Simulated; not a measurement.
The calculation used an electronic-structure code, DFT PBE, scalar-relativistic, plane waves, PAW. All cells share a 420 eV cutoff and Γ-centred k meshes spaced at most about 0.3 Å⁻¹ (about 0.25 or finer for metals, 2π included). No spin polarisation.

Temperature and zero-point effects are left out.

Compare these two cells of Na4IN, each relaxed at this level.

A.

```xyz
6
Lattice="4.7245 -4.7292 0.0000 4.7245 4.7292 0.0000 0.0000 0.0000 4.0512" Properties=species:S:1:pos:R:3 pbc="T T T"
Na    4.7245   -2.4343    2.0256
Na    4.7245    2.4343    2.0256
Na    8.0297    0.0000    0.0000
Na    1.4194    0.0000    0.0000
I     4.7245    0.0000    0.0000
N     0.0000    0.0000    2.0256
```

B.

```xyz
6
Lattice="-2.3943 2.3943 8.6203 2.3943 -2.3943 8.6203 2.3943 2.3943 -8.6203" Properties=species:S:1:pos:R:3 pbc="T T T"
Na    0.0000    2.3943    1.9791
Na    0.0000    0.0000    4.2231
Na    0.0000    2.3943    6.6412
Na    0.0000    0.0000   13.0176
I     0.0000    0.0000    0.0000
N     0.0000    2.3943    4.3102
```

Question: Which is lower in energy, and by how much?

Answer: B is lower, by 46 meV/atom. A has space group Cmmm (No. 65), 30.2 Å³/atom and no gap on its mesh; B has space group I-4m2 (No. 119), 32.9 Å³/atom and no gap. Counting I or N atoms around Na (for each partner element, those within 1.25 times its shortest distance or 1.15 times the sum of covalent radii, where it is the nearest in units of that sum or under 1.3; a slash parts the counts of unlike sites), A has Na 3 and B has Na 2/3. The lower one is the more open, so pressure narrows the difference. In A, Na on a site of symmetry m2m has 1 N at 2.29 Å, 2 I at 3.17 Å and 4 Na at 3.37 Å; around I lie 6 Na at 3.17–3.31 Å; N has 2 Na at 2.29 Å and 4 Na at 2.47 Å; 1 more site not described. In B, Na on its first site has 1 N at 2.33 Å, 2 I at 3.11 Å and 4 Na at 3.28–3.40 Å; around I lie 4 Na at 3.11 Å; N is surrounded by 6 Na at 2.33–2.40 Å; 1 more site not described. Both come from invented guesses. The lowest form computed isn't among them: it has space group R-3m (No. 166), 25.0 Å³/atom and lies 6 meV/atom below the best shown.

These runs have no spin–orbit coupling, which can matter for I. Cells relaxed within their symmetry can be saddle points. Some types were kept out of the candidates beforehand, so the set may lack a known form.
